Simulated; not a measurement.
The calculation used an electronic-structure code, DFT PBE, scalar-relativistic, plane waves, PAW. All cells share a 420 eV cutoff and Γ-centred k meshes spaced at most about 0.3 Å⁻¹ (about 0.25 or finer for metals, 2π included). No spin polarisation in the final relaxations.

These are static total energies at zero pressure.

Two forms of IrRh2 were relaxed alike.

A.

```
CELL_PARAMETERS angstrom
2.73187 0.00000 0.00000
-1.36594 2.36587 0.00000
0.00000 0.00000 13.22353
ATOMIC_POSITIONS crystal
Ir 0.33333 0.66667 0.75000
Ir 0.66667 0.33333 0.25000
Rh 0.33333 0.66667 0.08403
Rh 0.33333 0.66667 0.41597
Rh 0.66667 0.33333 0.91597
Rh 0.66667 0.33333 0.58403
```

B.

```
CELL_PARAMETERS angstrom
2.71726 0.00000 0.00000
-1.35863 2.35322 0.00000
0.00000 0.00000 6.65794
ATOMIC_POSITIONS crystal
Ir 0.00000 0.00000 0.50000
Rh 0.66667 0.33333 0.83233
Rh 0.33333 0.66667 0.16767
```

Question: Which is lower in energy, and by how much?

Answer: B is lower, by 44 meV/atom. A has Ir and Rh ordered on hcp sites, space group P6_3/mmc (No. 194), 14.2 Å³/atom and no gap on its mesh; B has Ir and Rh ordered on fcc sites, space group P-3m1 (No. 164), 14.2 Å³/atom and no gap. Counting all near atoms (those within 1.25 times the shortest distance at each site), A and B both have Ir 12, Rh 12. Both come from invented guesses.

These runs have no spin–orbit coupling, which can matter for Ir. Cells relaxed within their symmetry can be saddle points.

Run times: of two of the runs behind this (PBE cell relaxation; inputs of 3 to 6 atoms), the shorter took 2 min of wall time and the longer 4 min, on one thread of Intel Xeon Platinum 8259CL (Skylake/Cascade Lake). Launch command: `dft run input.yaml --threads 1 --pin off --max-ram 2560MiB --backend cpu --events-out ev --progress --plain --runs-dir out`. The hosts were shared, so the times are rough. The program was a development build.
